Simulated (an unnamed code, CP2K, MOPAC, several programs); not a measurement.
Energy against volume for an ordered 4-atom cell of SrCaTe2 on the rocksalt lattice (R-3m), at fixed shape and fractional coordinates, computed by several methods (PBE and r2SCAN, where shown, with plane waves in the unnamed code); the cell shown is that of r2SCAN. With free coordinates or axes held, a curve is too stiff, and on another method's shape its minimum isn't the method's own volume. Space group R-3m (No. 166), trigonal; conventional cell a = 4.626 Å, c = 22.677 Å, 35.02 Å³ an atom. Around Sr lie 6 Te at 3.33 Å; around Ca lie 6 Te at 3.22 Å; around Te lie 3 Ca at 3.22 Å and 3 Sr at 3.33 Å. The cell comes from a prototype generator: it can be a known phase or a hypothetical one. Spin polarisation is off. Energies count from each curve's lowest point; fits are third-order Birch-Murnaghan.

```cif
data_structure
_symmetry_space_group_name_H-M 'P 1'
_symmetry_Int_Tables_number 1
_cell_length_a 8.0169
_cell_length_b 8.0169
_cell_length_c 8.0169
_cell_angle_alpha 33.537
_cell_angle_beta 33.537
_cell_angle_gamma 33.537
_cell_volume 140.08
loop_
_atom_site_label
_atom_site_type_symbol
_atom_site_fract_x
_atom_site_fract_y
_atom_site_fract_z
_atom_site_occupancy
Sr1 Sr 0.00000 0.00000 0.00000 1
Ca1 Ca 0.50000 0.50000 0.50000 1
Te1 Te 0.24575 0.24575 0.24575 1
Te2 Te 0.75425 0.75425 0.75425 1
```

PM7 (MOPAC), on the shape of the cell shown, as a cluster of 108 atoms at the zone centre:
```csv
V (Å³/atom),E (meV/atom)
30.819,0.00
32.920,246.24
35.021,510.96
37.122,723.69
39.224,924.36
```
The lowest point is an end point, so the minimum isn't bracketed.

PBE/SZV (CP2K), on the shape of the cell shown:
```tsv
V (Å³/atom)	E (meV/atom)
30.819	292.76
32.920	150.27
35.021	63.33
37.122	16.84
39.224	0.00
```
The lowest point is an end point, so the minimum isn't bracketed.

**Question.** PBE, on the shape of its own relaxed cell, gives
```
V (Å³/atom)  E (meV/atom)
     33.115         15.26
     34.172          3.61
     35.229          0.00
     36.285          3.28
     37.342         12.45
```
What equilibrium volume and bulk modulus follow?

**Answer.** V₀ = 35.23 Å³ an atom and B₀ = 35 GPa.

r2SCAN, on the shape of its own relaxed cell:
```tsv
V (Å³/atom)	E (meV/atom)
32.920	16.40
33.971	3.89
35.021	0.00
36.072	3.48
37.122	13.28
```
V₀ = 35.02 Å³ an atom and B₀ = 37 GPa.

PBE/DZVP (CP2K), on the shape of the cell shown:
```tsv
V (Å³/atom)	E (meV/atom)
30.819	83.79
32.920	21.87
35.021	0.00
37.122	7.50
39.224	36.54
```
V₀ = 35.44 Å³ an atom and B₀ = 35 GPa.

Wall-clock times, where recorded: PBE single point in the unnamed code (5 runs, 4 atoms), 4.6 to 5.3 s each on 2 threads; r2SCAN single point in the unnamed code (5 runs, 4 atoms), 10 s each on 2 threads. They ran on Arm Neoverse V1. The times give a sense of scale, and aren't a controlled comparison. The hosts were shared with other jobs. The unnamed code was a development build.
